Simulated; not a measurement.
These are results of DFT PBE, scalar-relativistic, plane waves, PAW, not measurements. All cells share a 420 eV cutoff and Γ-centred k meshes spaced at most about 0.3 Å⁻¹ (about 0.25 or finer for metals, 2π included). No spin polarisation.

These are static total energies at zero pressure.

**Question.** Order these relaxed structures of Nb₂Sn₂S by energy, lowest first, with the energy over the lowest of them.
A. Space group I4/mmm (No. 139), tetragonal, a = 3.712 Å, c = 16.149 Å. Nb has 4 Nb at 2.62 Å and 4 Sn at 3.09 Å; Sn has 4 S at 3.06 Å, 4 Nb at 3.09 Å, 1 Sn at 3.14 Å and 4 Sn at 3.71 Å; around S lie 8 Sn at 3.06 Å.
B. Space group I4/mmm (No. 139), tetragonal, a = 3.934 Å, c = 13.918 Å. Around Nb lie 1 Nb at 2.60 Å, 4 Sn at 2.94 Å and 4 S at 3.07 Å; Sn is surrounded by 4 Sn at 2.78 Å and 4 Nb at 2.94 Å; S has 8 Nb at 3.07 Å.
C. Space group P4/mmm (No. 123), tetragonal, a = 3.703 Å, c = 8.136 Å. Around Nb lie 4 Nb at 2.62 Å and 4 Sn at 3.07 Å; Sn has 4 Nb at 3.07 Å, 4 S at 3.08 Å, 1 Sn at 3.23 Å and 4 Sn at 3.70 Å; S has 8 Sn at 3.08 Å and 4 S at 3.70 Å.
D. Space group P6/mmm (No. 191), hexagonal, a = 4.508 Å, c = 8.534 Å. Nb is surrounded by 3 Nb at 2.60 Å and 3 S at 2.60 Å; Sn is surrounded by 1 S at 2.59 Å, 1 Sn at 3.36 Å and 6 Nb at 3.67 Å; S is surrounded by 2 Sn at 2.59 Å and 6 Nb at 2.60 Å.
E. Space group P-3m1 (No. 164), trigonal, a = 3.508 Å, c = 9.890 Å. Nb is surrounded by 3 S at 2.39 Å, 3 Sn at 3.06 Å, 3 Nb at 3.25 Å and 6 Nb at 3.51 Å; Sn is surrounded by 3 Nb at 3.06 Å and 9 Sn at 3.44–3.51 Å; S is surrounded by 6 Nb at 2.39 Å.

**Answer.** E (0 meV/atom), B (635 meV/atom), C (696 meV/atom), A (717 meV/atom), D (921 meV/atom). Counting Nb or Sn atoms around S (for each partner element, those within 1.25 times its shortest distance or 1.15 times the sum of covalent radii, where it is the nearest in units of that sum or under 1.3; the shortest distance is added where it exceeds 1.18 times the sum of covalent radii): E has S 6; B has S 8; C has S 8 from 3.1 Å; A has S 8 from 3.1 Å; D has S 8. All come from invented guesses.

For metals, differences of a few meV/atom aren't resolved. Cells relaxed within their symmetry can be saddle points. Some candidate types were left out of the draw beforehand, so a known form may be missing.
